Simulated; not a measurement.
ZrS2 built on the CdCl2 prototype (r2SCAN+rVV10 geometry), in the program:

```
Zr S
1.0
     1.83946    1.06201    5.98935
    -1.83946    1.06201    5.98935
     0.00000   -2.12402    5.98935
Zr S
1 2
Direct
  0.00000 0.00000 0.00000
  0.25323 0.25323 0.25323
  0.74677 0.74677 0.74677
```

G0W0@PBE with 264 empty bands, a screening cutoff of 140 eV and a 4×4×4 mesh (PAW, contour deformation) gives 1.656 eV over the mesh points, from a PBE gap of 0.830 eV; it sums over 276 bands with 275 plane waves in the screening and a wave cutoff of 420 eV. G0W0 values are finite-basis, finite-mesh values. No spin polarisation and no zero-point or thermal motion; the cell was built from a prototype and may be hypothetical.

(1) Another run gave a Kohn-Sham gap of 0.833 eV and a G0W0 gap of 1.644 eV, summing over 276 bands with 275 plane waves in the screening and a wave cutoff of 898 eV. What was changed?

(2) Estimate the gap with starting point LDA.

(3) Estimate the gap with frequency model Godby-Needs pole.

## Answers

(1) Potentials of the kind norm-conserving. The wave cutoff gives it away.

(2) 1.608 eV (-0.048 eV), from a Kohn-Sham gap of 0.705 eV.

(3) 1.627 eV (-0.029 eV), from a Kohn-Sham gap of 0.830 eV.

Time and hardware: 4 timed runs behind this (inputs of 3 atoms) took 54 s to 2.3 min of wall time each, on 2 threads (processor not recorded). Launch command: `dft run input.yaml --threads 2 --pin off --max-ram 3686MiB --backend cpu --events-out ev --progress --plain --runs-dir out`. The program was a development build.
